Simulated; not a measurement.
Level of theory: DFT PBE, scalar-relativistic, plane waves, PAW. All cells share a 420 eV cutoff and Γ-centred k meshes spaced at most about 0.3 Å⁻¹ (about 0.25 or finer for metals, 2π included). No spin polarisation in the final relaxations.

Temperature and zero-point effects are left out.

Two relaxed structures of ScAl:

A.

```
Sc Al
1.0
     3.21936    0.00000    0.00000
    -1.60968    2.78805    0.00000
     0.00000    0.00000    9.38178
Sc Al
2 2
Direct
  0.00000 0.00000 0.00000
  0.00000 0.00000 0.50000
  0.33333 0.66667 0.25000
  0.66667 0.33333 0.75000
```

B.

```
Sc Al
1.0
     0.00000    2.83032    2.83032
     2.83032    0.00000    2.83032
     2.83032    2.83032    0.00000
Sc Al
1 1
Direct
  0.00000 0.00000 0.00000
  0.50000 0.50000 0.50000
```

Question: Which is lower in energy, and by how much?

Answer: A is lower, by 0.32 eV/atom. A has Sc and Al ordered on dhcp sites, space group P6_3/mmc (No. 194), 21.1 Å³/atom and no gap on its mesh; B has the rock salt type, space group Fm-3m (No. 225), 22.7 Å³/atom and no gap. Counting all near atoms (those within 1.25 times the shortest distance at each site), A has Sc 12, Al 12 and B has Sc 6, Al 6. The denser one is the lower, and pressure would at first widen the difference. In A, Sc is surrounded by 6 Al at 2.99 Å and 6 Sc at 3.22 Å; Al is surrounded by 6 Sc at 2.99 Å and 6 Al at 3.22 Å. In B, Sc is surrounded by 6 Al at 2.83 Å; Al has 6 Sc at 2.83 Å. Both come from invented guesses. A third cell relaxed alike, in P6_3/mmc, lies 38 meV/atom below the lower of the two.

Cells relaxed within their symmetry can be saddle points.

Timing: 3 of the runs behind this (PBE cell relaxation; inputs of 2 to 4 atoms) took 26 to 91 s of wall time each, on one thread of Intel Xeon Platinum 8259CL (Skylake/Cascade Lake). Launch command: `dft run input.yaml --threads 1 --pin off --max-ram 2560MiB --backend cpu --events-out ev --progress --plain --runs-dir out`. The hosts were shared, and the program was a development build.
